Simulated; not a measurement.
# TiO, rocksalt type: two electronic states of one cell, part 2 of 2

Aim: solve TiO, rocksalt type (a borrowed structure type, volume estimated) from each of its saved states, at one geometry and mesh, and see which is lowest and how they differ.

DFT, PBE, with U_eff = 3.1 eV on Ti d, plane waves, PAW. The steps go on from the part before.

### 4 State B: the run

input.yaml

```yaml
crystal:
  lattice:
    - [2.26418622, 2.26418622, 0.0]
    - [-2.26418622, 2.26418622, 0.0]
    - [0.0, 0.0, 4.52837243]
  atoms:
    - { symbol: Ti, position: [0.0, 0.0, 0.0], spin: 2.0 }
    - { symbol: Ti, position: [0.5, 0.5, 0.5], spin: -2.0 }
    - { symbol: O, position: [0.0, 0.0, 0.5] }
    - { symbol: O, position: [0.5, 0.5, 0.0] }
  symmetry: { detect: false, time_reversal: true }
kpoints:
  mp_grid: { grid: [7, 7, 5], shift: [0, 0, 0] }
  band_path:
    path:
      - [0.0, 0.0, 0.0]
      - [0.5, 0.5, 0.0]
      - [0.625, 0.375, 0.25]
      - [0.75, 0.0, 0.0]
      - [0.0, 0.0, 0.0]
      - [0.5, 0.0, 0.5]
      - [0.75, 0.25, 0.0]
      - [0.5, 0.5, 0.0]
    npoints: 8
magnetization:
  spin_polarized: true
scf:
  occupations: { method: fermi_dirac }
  lower_state_search: "off"
  max_iter: 200
hamiltonian:
  pseudopotentials: { kind: paw }
  xc: pbe
  hubbard:
    projectors: all-electron-ortho-atomic
    sites: [{ species: Ti, l: d, u_eff: 3.1 }]
basis:
  ecutwfc: 420
  fft_grid_basis: typed
output:
  forces: true
  stress: true
  eigenvalues: true
  bader: true
  populations: true
  elf: true
  write_potential: true
  volumetric_format: npy
  dos:
    e_range: [-12, 8]
    de: 0.05
    projected: { site_lists: { O: [O], Ti: [Ti] } }
checkpoint:
  read: saved_state
```

The program printed:

```text
Warning: checkpoint.read: basis.xc_grid differs: saved 1, current 2 (points along each axis for each point of the dense box; where the key is left out runs that use forces, runs that use the stress, dielectric runs by a finite field, finite-displacement phonons, runs of phonons.displacement_patterns under a GGA or a meta-GGA, phonons by method: dfpt, dielectric runs by the response, runs on support functions, runs on PAW files under a meta-GGA or a hybrid on one, runs at kind: all_electron or under a hybrid on a GGA, runs under a text's formulas of a gradient, and runs on PAW files that evaluate rPW86 or Becke's exchange or LYP's correlation can take a finer level, which can go by the root key accuracy; a number is taken as typed: the saved number, typed, holds this deck to the state's level, where the deck is accepted there); the SCF iterates at this deck's level from the saved density; a trajectory continued from that state goes on on another energy surface; basis.xc_grid: 1, typed and accepted, keeps it on the saved one
Warning: RAYON_NUM_THREADS=1 ignored (pool sized by the plan → 1); use --threads N
Ti: projections on atomic orbitals take those of the free atom [Ne] 3s2 3p6 3d2 4s2, of charge +0.00 (hamiltonian.pseudopotentials.projection_atoms); the dataset's partial waves leave at most 4.1e-7 of an orbital's norm unspanned inside its sphere
O: projections on atomic orbitals take those of the free atom [He] 2s2 2p4, of charge +0.00 (hamiltonian.pseudopotentials.projection_atoms); the dataset's partial waves leave at most 1.9e-8 of an orbital's norm unspanned inside its sphere
Engine: dft, aarch64-unknown-linux-gnu
Pseudopotentials: kind: paw
Pseudopotential: Ti, paw, valence charge 12, recommended cutoff 420 eV (normal), Ti.paw
Pseudopotential: O, paw, valence charge 6, recommended cutoff 420 eV (normal), O.paw
Functional definition: PBE
  parameter kappa = 0.804
  parameter beta = 0.06672455060314922
  exchange = pbe_x(kappa = kappa, mu = beta*pi^2/3)
  correlation = pbe_c(beta = beta)
Crystal: 4 atoms, lattice volume = 46.430 Å³
Basis set: ecut = 420 eV, 919 PW (Γ), exchange–correlation on 48×48×64 points (8 copies of the dense FFT grid, shifted against one another)
Bands: 24, of which v1, the nominal top of the filled ones, is band 18 counted from 1 (17 counted from 0)
Symmetry: 1 space group operations
k-points: 123 of 245 (time reversal used)
Non-local potential: Ti, projectors of the file, l = 0: 3, l = 1: 2, l = 2: 3, l = 3: 1
Non-local potential: O, projectors of the file, l = 0: 2, l = 1: 2, l = 2: 1
PAW form: soft (Blöchl's): semilocal exchange-correlation on the pseudo side does not see the compensation charge
PAW one-centre angular grid: Ti, 590 points (default); XC on 64 Gauss nodes
PAW one-centre angular grid: O, 110 points (default); XC on 64 Gauss nodes
Initial density: read from a saved state, or passed on in memory by an earlier SCF of this step, an earlier step, the calling program or the single point that the run made first
Starting moments: Σ|m| = 4 μB on 2 of 4 sites; this step starts from the density that it was given
Initial wavefunctions: pseudopotential atomic-orbital guess
Functional: x = pbe(κ = 0.804, μ = 0.2195149727645171), c = pbe(β = 0.06672455060314922)
iter 1 solved again at ethr=6.50e-6 eV; its pass at ethr=3.10e-3 eV (dr2=2.34e-3 eV) is discarded
SCF iter   1: F=—  HF=-6133.720744 eV  |F-HF|=—  |Δ(HF+E_count)|=         —  Δρ=6.86e-3 (↑6.86e-3 ↓6.86e-3)  dr2=2.29e-3  dr2_m=1.34e-2  M=0.000 μB ∫|m|=3.637 μB  β_m=0.30  ethr=6.50e-6  ⟨swp⟩=1.9  Hψ=30430  notcnv=0
preconditioner: auto → none  [insulator: Δε(μ)=0.905 eV  Ē_g=10.565 eV  σ=0.100 eV  W_gap=0.95  n_scr=14 (ndim 8)  ℏωp=24.4 eV  f_vac=0.000  D(μ)=0.01/eV (n_scr^D=0)  ε∞_Penn≈6.3]
SCF iter   2: F=—  HF=-6133.818901 eV  |F-HF|=—  |Δ(HF+E_count)|=   9.82e-2  Δρ=4.80e-3 (↑4.80e-3 ↓4.80e-3)  dr2=9.51e-4  dr2_m=6.64e-3  M=0.000 μB ∫|m|=3.637 μB  β_m=0.30  ethr=6.37e-6  ⟨swp⟩=2.0  Hψ=9234  notcnv=0
SCF iter   3: F=—  HF=-6133.877873 eV  |F-HF|=—  |Δ(HF+E_count)|=   5.90e-2  Δρ=3.11e-3 (↑3.11e-3 ↓3.11e-3)  dr2=2.69e-4  dr2_m=3.23e-3  M=-0.000 μB ∫|m|=3.636 μB  β_m=0.30  ethr=2.64e-6  ⟨swp⟩=2.0  Hψ=10144  notcnv=0
SCF iter   4: F=—  HF=-6133.907243 eV  |F-HF|=—  |Δ(HF+E_count)|=   2.94e-2  Δρ=1.91e-3 (↑1.91e-3 ↓1.91e-3)  dr2=8.49e-6  dr2_m=1.54e-3  M=0.000 μB ∫|m|=3.635 μB  β_m=0.30  ethr=7.47e-7  ⟨swp⟩=2.0  Hψ=9914  notcnv=0
SCF iter   5: F=—  HF=-6133.919883 eV  |F-HF|=—  |Δ(HF+E_count)|=   1.26e-2  Δρ=1.34e-3 (↑1.34e-3 ↓1.34e-3)  dr2=4.57e-6  dr2_m=7.58e-4  M=-0.000 μB ∫|m|=3.635 μB  β_m=0.30  ethr=2.36e-8  ⟨swp⟩=2.2  Hψ=10417  notcnv=0
SCF iter   6: F=—  HF=-6133.926392 eV  |F-HF|=—  |Δ(HF+E_count)|=   6.51e-3  Δρ=9.42e-4 (↑9.42e-4 ↓9.42e-4)  dr2=1.39e-6  dr2_m=3.77e-4  M=0.000 μB ∫|m|=3.634 μB  β_m=0.30  ethr=1.27e-8  ⟨swp⟩=2.2  Hψ=10426  notcnv=0
SCF iter   7: F=—  HF=-6133.929707 eV  |F-HF|=—  |Δ(HF+E_count)|=   3.31e-3  Δρ=6.64e-4 (↑6.64e-4 ↓6.64e-4)  dr2=5.92e-8  dr2_m=1.87e-4  M=0.000 μB ∫|m|=3.634 μB  β_m=0.30  ethr=2.78e-10  ⟨swp⟩=7.7  Hψ=39515  notcnv=0
Mixer restart at iter 7: flushing history
spin-set hold released at iteration 7 (site moments contracting): the magnetisation degrees of freedom join the quasi-Newton model from the next iteration; the mixer history was flushed
SCF iter   8: F=—  HF=-6133.931394 eV  |F-HF|=—  |Δ(HF+E_count)|=   1.69e-3  Δρ=4.68e-4 (↑4.68e-4 ↓4.68e-4)  dr2=1.50e-7  dr2_m=9.32e-5  M=0.000 μB ∫|m|=3.634 μB  β_m=0.65  ethr=1.64e-10  ⟨swp⟩=10.7  Hψ=45281  notcnv=0
SCF iter   9: F=—  HF=-6133.933135 eV  |F-HF|=—  |Δ(HF+E_count)|=   1.74e-3  Δρ=2.98e-5 (↑2.98e-5 ↓2.98e-5)  dr2=1.01e-6  dr2_m=8.53e-8  M=0.000 μB ∫|m|=3.633 μB  β_m=0.58  ethr=1.64e-10  ⟨swp⟩=3.5  Hψ=14900  notcnv=0
SCF iter  10: F=—  HF=-6133.933136 eV  |F-HF|=—  |Δ(HF+E_count)|=   2.97e-7  Δρ=1.54e-5 (↑1.54e-5 ↓1.54e-5)  dr2=2.32e-7  dr2_m=4.11e-8  M=-0.000 μB ∫|m|=3.633 μB  β_m=0.54  ethr=1.64e-10  ⟨swp⟩=3.3  Hψ=10861  notcnv=0
iter 11 did not close the SCF: its close was put off for a magnetic moment that had not settled (scf_convergence_deferred on its scf_iter line)
SCF iter  11: F=-6133.933136 eV  HF=-6133.933136 eV  |F-HF|=1.06e-7  |Δ(HF+E_count)|=   3.19e-7  Δρ=7.04e-6 (↑7.04e-6 ↓7.04e-6)  dr2=1.36e-8  dr2_m=1.61e-8  M=-0.000 μB ∫|m|=3.633 μB  β_m=0.73  ethr=1.64e-10  ⟨swp⟩=8.4  Hψ=32870  notcnv=0
SCF iter  12: F=-6133.933136 eV  HF=-6133.933136 eV  |F-HF|=7.28e-9  |Δ(HF+E_count)|=   1.28e-7  Δρ=3.25e-6 (↑3.25e-6 ↓3.25e-6)  dr2=5.90e-9  dr2_m=2.43e-9  M=0.000 μB ∫|m|=3.633 μB  ethr=3.78e-11  ⟨swp⟩=5.0  Hψ=30612  notcnv=0
SCF 1 converged in 12 iterations: F = -6133.933136 eV  dr2 = 5.90e-9
NSCF: frozen V_eff on 57 k-points
SCF converged after 12 iterations
Magnetization: 0.0000 μB (18.0000 up, 18.0000 down)
Absolute magnetization: 3.6351 μB (∫|ρ↑−ρ↓|, with the PAW one-centre terms)
Spin contamination: 1.8306 ħ² per cell (⟨S²⟩ above its minimum at these occupations)
Per-site moments (μB) at R_I (Å): [(1.3501972178941535, 0.9339768136875001), (-1.3501971172091758, 0.9339768136875001), (-0.0015630728232631965, 0.9339768136875001), (0.0015630523851520824, 0.9339768136875001)]
Free energy (F): -6133.933136 eV
Harris-Foulkes:  -6133.933136 eV  (|F-HF|=7.28e-9)
Internal energy: -6133.932351 eV  (E = F + TS)
E sigma→0 (E₀):  -6133.932744 eV
Entropy (-TS):   -0.000785 eV (-0.196 meV/atom)
Fermi energy:    14.005655 eV
--- Per-component energies (eV) ---
  E_band       = -280.662037
  E_kinetic    = 896.426321
  E_local      = -2100.824838  (includes V_loc(G=0)·N_el)
  E_nonlocal   = 121.147623
  E_hartree    = 828.350722
  E_xc         = -342.471771
  E_vxc        = -432.049776  (∫ρ·V_xc dr)
  E_hubbard    = 2.437934  (on-site DFT+U / exact-exchange correction)
  E_vhub       = -3.356679  (the Hubbard potential's part of the band-sum identity)
  E_paw        = -2415.743490  (= ΣΔE_a)
  E_vpaw       = -418.708625  (= ΣTr[D̂ρ^β])
  E_aug_tail   = 0.005126  (compensation charges beyond the density's cutoff)
  E_ewald      = -3123.259978
  E_smearing   = -0.000785  (= −TS)
  E_closure    = 0.000000  (closes the sum)
  Σ components = -6133.933136   (vs F -6133.933136, Δ=0.00e0)
--- Forces (eV/Å), atoms counted from 1 ---
  atom   1  Ti    -0.00000000    -0.00000000    -0.00000001
  atom   2  Ti     0.00000000     0.00000000     0.00000001
  atom   3  O      0.00000000     0.00000000    -0.00000000
  atom   4  O     -0.00000000    -0.00000000     0.00000000
  max |Σ_I F_I| component: 2.24e-10 eV/Å
--- Stress (GPa, compression-positive) ---
       -4.314623      -1.424927       0.040656
       -1.425011      -4.311791       0.040501
        0.040700       0.040547      -0.818588
  P = ⅓ Tr σ = -3.1483 GPa (-31.483 kbar)
--- Band table (eV; the first three rows and the last of 246) ---
  k-point 0 ↑: bands = ["-43.8584", "-42.3761", "-20.2832", "-20.1035", "-20.0547", "-19.1369", "-18.5534", "-18.2741", "-6.4051", "-5.6472", "7.4057", "8.9990", "9.0066", "9.7261", "9.7311", "9.7870", "11.1706", "12.4351", "14.3006", "14.4799", "15.2954", "15.9917", "16.1869", "17.1460"]
  k-point 1 ↑: bands = ["-43.8582", "-42.3762", "-20.2826", "-20.1025", "-20.0555", "-19.1406", "-18.5544", "-18.2836", "-6.2919", "-5.6699", "7.3020", "8.9955", "9.0028", "9.0354", "9.5621", "9.5675", "11.3163", "12.7219", "14.6537", "14.9076", "15.1958", "16.0486", "16.6620", "17.0888"]
  k-point 2 ↑: bands = ["-43.8579", "-42.3765", "-20.2816", "-20.1009", "-20.0567", "-19.1466", "-18.5560", "-18.2989", "-6.0301", "-5.7866", "7.3184", "7.9085", "8.9829", "9.0457", "9.3203", "9.3290", "11.5219", "13.1522", "14.8086", "15.2331", "15.6439", "16.1600", "16.6148", "16.9806"]
  k-point 122 ↓: bands = ["-43.8416", "-42.3599", "-20.4155", "-20.1124", "-20.0710", "-19.2741", "-18.5627", "-18.3070", "-5.6208", "-5.5002", "6.7660", "7.0007", "8.1065", "8.3268", "8.4783", "8.7343", "12.6263", "13.0228", "15.7731", "16.6321", "17.2123", "17.2900", "17.6943", "17.9542"]
Occupation matrices written to <dir>
--- Löwdin populations: 4 sites ---
  site symbol       q [e]    m [muB]
     0     Ti     11.0372     1.8281
     1     Ti     11.0372    -1.8281
     2      O      6.8823     0.0037
     3      O      6.8823    -0.0037
  spilling = 0.004474 (of n_electrons = 36.000000)
--- Bader charges: 4 sites ---
  site symbol  charge [e]  shift [e]    m [muB]
     0     Ti      1.5225     0.0009     1.6458
     1     Ti      1.5225     0.0009    -1.6458
     2      O     -1.5225     0.0009    -0.0497
     3      O     -1.5225     0.0009     0.0497
  estimated error of the sums over rays = 4.1e-4 e
```

Run time: 2 min. Hardware: 1 thread of an Arm CPU, shared host; peak memory 0.62 GiB.

### 5 State B: levels and charges

States per cell by energy window, from dos.tsv and pdos.tsv (tetrahedra; eV from the Fermi level):

```csv
from,to,total,up,down,O p,Ti d
-8.0,-7.0,1.32,0.66,0.66,0.88,0.23
-7.0,-6.0,2.97,1.48,1.48,2.26,0.36
-6.0,-5.0,6.77,3.39,3.39,5.62,0.98
-5.0,-4.0,0.93,0.47,0.47,0.84,0.08
-4.0,-3.0,0.00,0.00,0.00,0.00,0.00
-3.0,-2.0,0.37,0.18,0.18,0.04,0.33
-2.0,-1.0,2.42,1.21,1.21,0.31,2.09
-1.0,0.0,1.21,0.60,0.60,0.17,1.02
0.0,1.0,0.17,0.09,0.09,0.00,0.14
1.0,2.0,2.23,1.11,1.11,0.13,1.88
```

On the mesh the valence top lies at -0.60 eV and the conduction bottom at 0.29 eV on this scale. The bands computed are complete only to about 3.0 eV above the Fermi level.

Gathered by element (positive charge: electrons given up): Löwdin charges also hold the electrons that the projection spills.

```
element  atoms  Bader charge (e)  Bader volume (Å³)  Löwdin charge (e)  Bader moment, size (μB)
     Ti      2             +1.52               10.6              +0.96                     1.65
      O      2             -1.52               12.7              -0.88                     0.05
```

The Löwdin projection spills 0.4 % of the electrons and depends on the orbitals chosen; where it disagrees with Bader's partition, neither is an observable.

Eigenvalues of the corrected shells' occupation matrices:

| atom | shell | spin | eigenvalues |
| --- | --- | --- | --- |
| Ti1 | d | up | 0.09 0.13 0.13 0.93 0.96 |
| Ti1 | d | down | 0.05 0.07 0.07 0.11 0.12 |
| Ti2 | d | up | 0.05 0.07 0.07 0.11 0.12 |
| Ti2 | d | down | 0.09 0.13 0.13 0.93 0.96 |

The main site moments: Ti1 up, Ti2 down.

### 6 Comparison

This closing draws on all 2 parts.

| state | free energy (meV/atom) | largest site moment (μB) | size of the net moment (μB/cell) | gap (eV) | pressure (GPa) | largest force (eV/Å) | SCF cycles |
| --- | --- | --- | --- | --- | --- | --- | --- |
| A | 84.4 | 1.42 | 3.99 | semimetal | 0.5 | 0.00 | 19 |
| B | 0.0 | 1.35 | 0.00 | 0.84 | -3.1 | 0.00 | 12 |

State B wins by 84.4 meV per atom over A. They differ in kind: A is a semimetal, B is gapped. At the same volume their pressures differ by 3.7 GPa. Every run converged, so convergence alone does not show that a state is the lowest.
